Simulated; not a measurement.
# How much does Mg in Al(100), 2x2 scatter?

How strong a scatterer is Mg in Al(100), 2x2, and does relaxation matter?

Method: plane-wave DFT, PBE, PAW files; ballistic transport by layer matching (Landauer), zero bias; PAW set soft_1, in the first sound run; inputs show where later runs differ.

### Step 1. The structure

The cell holds 48 atoms: 47 Al and 1 Mg. Cell: a = 5.725 Å, b = 5.725 Å, c = 24.288 Å, α = 90.0°, β = 90.0°, γ = 90.0°. It derives from Al. Regions: lead, 24 atoms (24 Al); scattering region, 24 atoms (23 Al and 1 Mg). The structure is stacked along c, and the current runs across the ab planes.

### Step 2. Transmission at ideal sites

The defect sits in one plane of the supercell, all atoms on ideal sites; the layers about the cell's end are the lead. The mesh across the current, 10×10, is finer than the density's, because channels open and close sharply across the zone. Energies from -0.1 to 0.1 eV in steps of 0.05 eV are too few for the program's thermal sum, so it prints no conductance; for a metal the transmission near the Fermi level serves, at a fraction of the cost.

input.yaml reads:

```yaml
crystal:
  lattice:
    - [5.7246940741, 0.0, 0.0]
    - [0.0, 5.7246940741, 0.0]
    - [0.0, 0.0, 24.28782]
  atoms:
    - { symbol: Al, position: [0.0, 0.0, 0.0416666667] }
    - { symbol: Al, position: [0.0, 0.5, 0.0416666667] }
    - { symbol: Al, position: [0.5, 0.0, 0.0416666667] }
    - { symbol: Al, position: [0.5, 0.5, 0.0416666667] }
    - { symbol: Al, position: [0.25, 0.25, 0.125] }
    - { symbol: Al, position: [0.25, 0.75, 0.125] }
    - { symbol: Al, position: [0.75, 0.25, 0.125] }
    - { symbol: Al, position: [0.75, 0.75, 0.125] }
    - { symbol: Al, position: [0.0, 0.0, 0.2083333333] }
    - { symbol: Al, position: [0.0, 0.5, 0.2083333333] }
    - { symbol: Al, position: [0.5, 0.0, 0.2083333333] }
    - { symbol: Al, position: [0.5, 0.5, 0.2083333333] }
    - { symbol: Al, position: [0.25, 0.25, 0.2916666667] }
    - { symbol: Al, position: [0.25, 0.75, 0.2916666667] }
    - { symbol: Al, position: [0.75, 0.25, 0.2916666667] }
    - { symbol: Al, position: [0.75, 0.75, 0.2916666667] }
    - { symbol: Al, position: [0.0, 0.0, 0.375] }
    - { symbol: Al, position: [0.0, 0.5, 0.375] }
    - { symbol: Al, position: [0.5, 0.0, 0.375] }
    - { symbol: Al, position: [0.5, 0.5, 0.375] }
    - { symbol: Al, position: [0.25, 0.25, 0.4583333333] }
    - { symbol: Al, position: [0.25, 0.75, 0.4583333333] }
    - { symbol: Al, position: [0.75, 0.25, 0.4583333333] }
    - { symbol: Al, position: [0.75, 0.75, 0.4583333333] }
    - { symbol: Mg, position: [0.0, 0.0, 0.5416666667] }
    - { symbol: Al, position: [0.0, 0.5, 0.5416666667] }
    - { symbol: Al, position: [0.5, 0.0, 0.5416666667] }
    - { symbol: Al, position: [0.5, 0.5, 0.5416666667] }
    - { symbol: Al, position: [0.25, 0.25, 0.625] }
    - { symbol: Al, position: [0.25, 0.75, 0.625] }
    - { symbol: Al, position: [0.75, 0.25, 0.625] }
    - { symbol: Al, position: [0.75, 0.75, 0.625] }
    - { symbol: Al, position: [0.0, 0.0, 0.7083333333] }
    - { symbol: Al, position: [0.0, 0.5, 0.7083333333] }
    - { symbol: Al, position: [0.5, 0.0, 0.7083333333] }
    - { symbol: Al, position: [0.5, 0.5, 0.7083333333] }
    - { symbol: Al, position: [0.25, 0.25, 0.7916666667] }
    - { symbol: Al, position: [0.25, 0.75, 0.7916666667] }
    - { symbol: Al, position: [0.75, 0.25, 0.7916666667] }
    - { symbol: Al, position: [0.75, 0.75, 0.7916666667] }
    - { symbol: Al, position: [0.0, 0.0, 0.875] }
    - { symbol: Al, position: [0.0, 0.5, 0.875] }
    - { symbol: Al, position: [0.5, 0.0, 0.875] }
    - { symbol: Al, position: [0.5, 0.5, 0.875] }
    - { symbol: Al, position: [0.25, 0.25, 0.9583333333] }
    - { symbol: Al, position: [0.25, 0.75, 0.9583333333] }
    - { symbol: Al, position: [0.75, 0.25, 0.9583333333] }
    - { symbol: Al, position: [0.75, 0.75, 0.9583333333] }
kpoints:
  mp_grid: { grid: [4, 4, 1] }
hamiltonian:
  xc: pbe
  pseudopotentials: { kind: paw, paw: { folder: soft_1 } }
scf:
  occupations: { method: fermi_dirac, width: 0.1 }
output:
  transmission: { leads: [[0, 4]], kmesh: [10, 10], e_range: [-0.1, 0.1], de: 0.05 }
  write_potential: true
  write_density: true
  volumetric_format: npy
  elf: true
```

Started as:

```console
$ dft run input.yaml --threads 4 --pin off --max-ram 15360MiB --backend cpu --events-out ev --progress --plain --runs-dir out
```

Numbers of over 12 decimals in the logs are rounded to 6 here.

Output:

```text
Engine: dft, aarch64-unknown-linux-gnu
Pseudopotentials: kind: paw
Pseudopotential: Al, paw, valence charge 3, recommended cutoff 420 eV (normal), soft_1/Al.paw
Pseudopotential: Mg, paw, valence charge 10, recommended cutoff 420 eV (normal), soft_1/Mg.paw
Functional definition: PBE
  parameter kappa = 0.804
  parameter beta = 0.066725
  exchange = pbe_x(kappa = kappa, mu = beta*pi^2/3)
  correlation = pbe_c(beta = beta)
Crystal: 48 atoms, lattice volume = 795.963 Å³
Basis set: ecut = 420 eV, 15629 PW (Γ)
Bands: 124, of which v1, the nominal top of the filled ones, is band 76 counted from 1 (75 counted from 0)
Symmetry: 16 space group operations
Space group: P4/mmm (ITA 123), of the structure as read, at distance tolerance 9.3e-5 Å
k-points: 6 of 16
Non-local potential: Al, projectors of the file, l = 0: 2, l = 1: 2, l = 2: 1
Non-local potential: Mg, projectors of the file, l = 0: 3, l = 1: 2, l = 2: 1
PAW form: soft (Blöchl's): semilocal exchange-correlation on the pseudo side does not see the compensation charge
PAW one-centre angular grid: Al, 110 points (default); XC on 64 Gauss nodes
PAW one-centre angular grid: Mg, 110 points (default); XC on 64 Gauss nodes
Initial density: superposition of atomic densities (chi_scale 0.1, normalization cell, long waves kept (reshape's long-wave potential 0.48 eV rms))
Initial wavefunctions: pseudopotential atomic-orbital guess
Functional: x = pbe(κ = 0.804, μ = 0.219515), c = pbe(β = 0.066725)
SCF iter   1: F=—  HF=-27189.938452 eV  |F-HF|=—  |Δ(HF+E_count)|=         —  Δρ=2.51e-2  dr2=1.32e2  ethr=3.10e-3  ⟨swp⟩=6.5  Hψ=3601  notcnv=0  defer=19
preconditioner: auto → Kerker (q_TF=auto, 2.068 Å⁻¹)  [metal: Δε(μ)=0.021 eV  Ē_g=6.720 eV  σ=0.100 eV  W_gap=0.05  n_scr=110 (ndim 8)  ℏωp=15.7 eV  f_vac=0.000  D(μ)=24.89/eV (n_scr^D=166)]
SCF iter   2: F=—  HF=-27187.784094 eV  |F-HF|=—  |Δ(HF+E_count)|=    2.15e0  Δρ=1.59e-2  dr2=3.22e1  ethr=3.10e-3  ⟨swp⟩=3.0  Hψ=932  notcnv=0  defer=44
SCF iter   3: F=—  HF=-27186.390185 eV  |F-HF|=—  |Δ(HF+E_count)|=    1.39e0  Δρ=2.78e-3  dr2=1.04e-1  ethr=3.10e-3  ⟨swp⟩=3.0  Hψ=1174  notcnv=0  defer=53
SCF iter   4: F=—  HF=-27186.355412 eV  |F-HF|=—  |Δ(HF+E_count)|=   3.48e-2  Δρ=3.14e-4  dr2=1.52e-2  ethr=6.90e-5  ⟨swp⟩=1.2  Hψ=770  notcnv=0  defer=64
SCF iter   5: F=—  HF=-27186.354849 eV  |F-HF|=—  |Δ(HF+E_count)|=   5.63e-4  Δρ=7.79e-5  dr2=1.36e-3  ethr=1.01e-5  ⟨swp⟩=1.0  Hψ=673  notcnv=0  defer=64
SCF iter   6: F=—  HF=-27186.354790 eV  |F-HF|=—  |Δ(HF+E_count)|=   5.91e-5  Δρ=2.10e-5  dr2=3.45e-5  ethr=9.02e-7  ⟨swp⟩=1.8  Hψ=681  notcnv=0  defer=64
SCF iter   7: F=—  HF=-27186.354834 eV  |F-HF|=—  |Δ(HF+E_count)|=   4.46e-5  Δρ=3.49e-6  dr2=2.69e-7  ethr=2.28e-8  ⟨swp⟩=2.0  Hψ=731  notcnv=0  defer=64
SCF iter   8: F=-27186.354834 eV  HF=-27186.354834 eV  |F-HF|=8.99e-9  |Δ(HF+E_count)|=   4.42e-8  Δρ=6.15e-7  dr2=1.11e-8  ethr=6.62e-11  ⟨swp⟩=17.3  Hψ=3197  notcnv=0
SCF 1 converged in 8 iterations: F = -27186.354834 eV  dr2 = 1.11e-8
  greatest PAW one-centre occupation: 1.000 electrons in one spin orbital (limit 2), on the Mg atom at site 24 (counted from 0), in its partial waves of l = 0
transmission: 68 of 651 steps passed
transmission: 138 of 651 steps passed
[...]
transmission: 651 of 651 steps passed
SCF converged after 8 iterations
Free energy (F): -27186.354834 eV
Harris-Foulkes:  -27186.354834 eV  (|F-HF|=8.99e-9)
Internal energy: -27185.589555 eV  (E = F + TS)
E sigma→0 (E₀):  -27185.972195 eV
Entropy (-TS):   -0.765279 eV (-15.943 meV/atom)
Fermi energy:    7.799121 eV
--- Per-component energies (eV) ---
  E_band       = 159.420771
  E_kinetic    = 1126.817538
  E_local      = -1950.074267  (includes V_loc(G=0)·N_el)
  E_nonlocal   = 664.600355
  E_hartree    = 964.206841
  E_xc         = -1796.837887
  E_vxc        = -1403.952003  (∫ρ·V_xc dr)
  E_paw        = -22362.388668  (= ΣΔE_a)
  E_vpaw       = -206.385071  (= ΣTr[D̂ρ^β])
  E_aug_tail   = -0.000198  (compensation charges beyond the density's cutoff)
  E_ewald      = -3831.913269
  E_smearing   = -0.765279  (= −TS)
  E_closure    = -0.000000  (closes the sum)
  Σ components = -27186.354834   (vs F -27186.354834, Δ=0.00e0)
--- Band table (eV; the first three rows and the last of 6) ---
  k-point 0: bands = [... 72 lower, 7.1220, 7.2027, 7.2052, 7.2163, 7.2163, 7.2238, 7.2342, 7.2453, ... 44 higher]
  k-point 1: bands = [... 72 lower, 7.4807, 7.4907, 7.5156, 7.5312, 7.5932, 7.6018, 8.1581, 8.1828, ... 44 higher]
  k-point 2: bands = [... 72 lower, 7.5648, 7.5655, 7.6599, 7.7180, 8.2316, 8.2327, 8.2405, 8.2612, ... 44 higher]
  k-point 5: bands = [... 72 lower, 8.0777, 8.0982, 8.1957, 8.1957, 8.7170, 8.7187, 8.7219, 8.7219, ... 44 higher]
--- Transmission ---
  basis      : 293 plane waves across, 31 finite elements along
  points     : 21, standing for a mesh of 10 x 10
  energies   : 5 from -0.100000 to 0.100000 eV about the Fermi level, 0.050000 eV apart; the leads are filled to 0.000000 eV, and channels, transmission and decay are at 0.000000 eV
  crystal 0  : Al4, at the sites [0, 4], period 2.0240 Å, over 22.26 Å; its Hamiltonian steps by up to 8.6 meV
    offset         : up to 0.0000 Å between an atom of the period and one for which it stands
    channels       : 6.050000e0 a spin
    conductance    : none, the energies end too early or step too widely for 300 K: set another output.transmission.e_range or a lower de, or, where they end at an eighth of basis.ecutwfc, a higher one
  junction   : crystal 0 to crystal 0, 1.33 to 23.59 Å
    transmission   : 5.667085e0 a spin
    conductance    : none, the energies end too early or step too widely for 300 K: set another output.transmission.e_range or a lower de, or, where they end at an eighth of basis.ecutwfc, a higher one
```

Run time: 3.9 min. Hardware: 4 threads of Arm Neoverse V1, shared host; peak memory 2.4 GiB.

This run has no spin polarisation although its electron count is odd.

Numbers from this step:

* free energy: -27186.3548 eV
* energy at zero smearing: -27185.9722 eV
* Fermi energy: 7.799 eV
* cell area: 32.77 Å²
* transmission per spin nearest the Fermi level: 5.667
* open channels per spin nearest the Fermi level: 6.05
* step of the lead's potential: 8.6 meV

Per spin. Table of transmission, zone mean by energy, zero at the Fermi level:

```
energy (eV)  transmission, zone mean
    -0.1000                     5.85
    -0.0500                     5.86
     0.0000                     5.67
     0.0500                     5.94
     0.1000                     5.99
```

Per spin. The open channels, zone mean, lead by energy, zero at the Fermi level:

```
energy (eV)  open channels, zone mean, lead
    -0.1000                            6.21
    -0.0500                            6.21
     0.0000                            6.05
     0.0500                            6.37
     0.1000                            6.45
```

Transmission over k1 and k2. At 0.0000 eV from the Fermi level.

Ten even steps from '0' (3.50) to '9' (8.71):
```
0004444400
4035444530
7453262354
7442808244
7446090644
7442808244
7453262354
4035444530
0004444400
0047777740
```
Columns: k1 (b1) from -0.5 to 0.4; rows upwards: k2 (b2) from -0.5 to 0.4.

Open channels over k1 and k2. At 0.0000 eV from the Fermi level.

Ten even steps from '_' (4.00) to '@' (9.00):
```
______==========____
==__==**======**==__
%%==**==::%%::==**==
%%====::@@::@@::====
%%====%%::@@::%%====
%%====::@@::@@::====
%%==**==::%%::==**==
==__==**======**==__
______==========____
____==%%%%%%%%%%==__
```
Columns: k1 (b1) from -0.5 to 0.4; rows upwards: k2 (b2) from -0.5 to 0.4.

Electrostatic potential energy in the ca plane at fractional y = 0.000, with atoms of Al and Mg within 0.2 Å of it. With pseudopotentials it is smooth inside the atoms' cores, unlike the true potential.

Ten even steps from '0' (-10 eV) to '9' (11 eV), each cell a mean:
```
41683279998506832799986100037999851683179998
73111589998730115899987410268899873111588998
87556888888875568888888766788888887656888888
98878898888988788988889887889888898878898888
87556888888875568888888754688888887556888888
72111589998731115899987311158999873111588998
41683279998506832799985168327999851584179998
41894179998418941799985189516999851795169998
61341389998613413799986124137999861241379998
85224788888852247888888522368888885323688888
88777888888887778888888877788888888777898888
88777888888887778888888877788888888777898888
85224788888852247888888643578888885323688888
61341379998612413799986200047999861241379998
41894179998419941799985000027999851896169998
```
Columns run along c (16.0 Å, from fractional 0.17 to 0.83 of the cell; values clipped at the 3rd and 97th percentile), rows up along a (5.7 Å). Atoms in or near the plane, at fractional coordinates: Al at (0.21, 0.00), Al at (0.21, 0.50), Al at (0.38, 0.00), Al at (0.38, 0.50), Mg at (0.54, 0.00), Al at (0.54, 0.50), Al at (0.71, 0.00), Al at (0.71, 0.50).

ELF in the ca plane at fractional y = 0.000, with atoms of Al and Mg within 0.2 Å of it. It is the smooth field of the valence electrons, not physical close to the nuclei.

Ten even steps from '0' (0.06) to '9' (0.68), each cell a mean:
```
73001664235730016643331133302333574000664335
88446875556884468765664012015665688536876556
89989887778899998878887521368888789999887777
88888888888888988888999887899998888898888888
89989887778899898877889999999877789989887777
87436875556884368755578853698655688536876556
73011664235740116642357401166423574010664335
62140563225621405632246205046322463050564224
85113774346861137753468621377534576203775445
89778976667897788766789987998766789778987667
88998888888889988888999999999988888998888888
88998888888889988888998754689998888998888888
89778976667897788777776200037776789878987667
85103774346761037754442033203544576203775345
62150563225621505642330231301323463060464224
```
Columns run along c (16.0 Å, from fractional 0.17 to 0.83 of the cell), rows up along a (5.7 Å). Atoms in or near the plane, at fractional coordinates: Al at (0.21, 0.00), Al at (0.21, 0.50), Al at (0.38, 0.00), Al at (0.38, 0.50), Mg at (0.54, 0.00), Al at (0.54, 0.50), Al at (0.71, 0.00), Al at (0.71, 0.50).

Valence density in the ca plane at fractional y = 0.000, with atoms of Al and Mg within 0.2 Å of it. It is the smooth field of the valence electrons, not physical close to the nuclei.

Values in units of 1e0 e/Å³, 8 rows by 16 columns, each cell a mean:
```
0.2 0.1 0.2 0.1 0.2 0.1 0.2 0.1 1.4 4.8 0.1 0.1 0.2 0.1 0.2 0.1
0.2 0.2 0.2 0.2 0.2 0.2 0.2 0.2 0.2 0.2 0.2 0.2 0.2 0.2 0.2 0.2
0.2 0.2 0.2 0.2 0.2 0.2 0.2 0.2 0.2 0.2 0.2 0.2 0.2 0.2 0.2 0.2
0.2 0.1 0.2 0.1 0.2 0.1 0.2 0.1 0.2 0.1 0.2 0.1 0.2 0.1 0.2 0.1
0.2 0.1 0.2 0.1 0.2 0.1 0.2 0.1 0.2 0.1 0.2 0.1 0.2 0.1 0.2 0.1
0.2 0.2 0.2 0.2 0.2 0.2 0.2 0.2 0.2 0.2 0.2 0.2 0.2 0.2 0.2 0.2
0.2 0.2 0.2 0.2 0.2 0.2 0.2 0.2 0.2 0.2 0.2 0.2 0.2 0.2 0.2 0.2
0.2 0.1 0.2 0.1 0.2 0.1 0.2 0.1 2.6 8.9 0.1 0.1 0.2 0.1 0.2 0.1
```
Columns run along c (16.0 Å, from fractional 0.17 to 0.83 of the cell), rows up along a (5.7 Å). Atoms in or near the plane, at fractional coordinates: Al at (0.21, 0.00), Al at (0.21, 0.50), Al at (0.38, 0.00), Al at (0.38, 0.50), Mg at (0.54, 0.00), Al at (0.54, 0.50), Al at (0.71, 0.00), Al at (0.71, 0.50).

Over the solved energies the transmission per spin lies between 5.67 and 5.99, out of 6.26 channels of the lead on average (up to 6.45).

### Step 3. Resistance at ideal sites

This step: plane-wave DFT, PBE, PAW files; ballistic transport by layer matching (Landauer), zero bias; area resistance of the defect plane and resistivity an atomic per cent; PAW set soft_1.

Numbers from this step:

| Quantity | Value |
| --- | --- |
| area resistance | 0.04559 fΩ m² |
| T over the leads' mean channel count | 0.9373 |
| resistivity per at.% scaled from this dense plane, with the factor 3/4 for isotropic scattering | 0.6757 µΩ cm |

Averaged over the energies near the Fermi level, 93.7 % of the channels pass, which makes 0.0456 fΩ m².

By hand, with T and the leads' channels N averaged over the energies near the Fermi level: RA = A (h/2e²)(1/T − 1/N) = 32.77×10⁻²⁰ m² × 12 906 Ω × (1/5.820 − 1/6.21) = 0.0456 fΩ m². Per atomic per cent: RA × A / V_atom × 0.01 × 3/4 = 0.676 µΩ cm, with the host's V_atom = 16.58 Å³.

[end of part 1 of 2]

[Logs are printed without paths, hosts, clocks, repeated set-up lines and the standing remarks that a program may print on its own settings, such as how far it seeks lower states.]

[Hosts, paths, dates, database ids (printed as entryN), source tags and the programs' standing remarks are cut or masked in the printed files.]
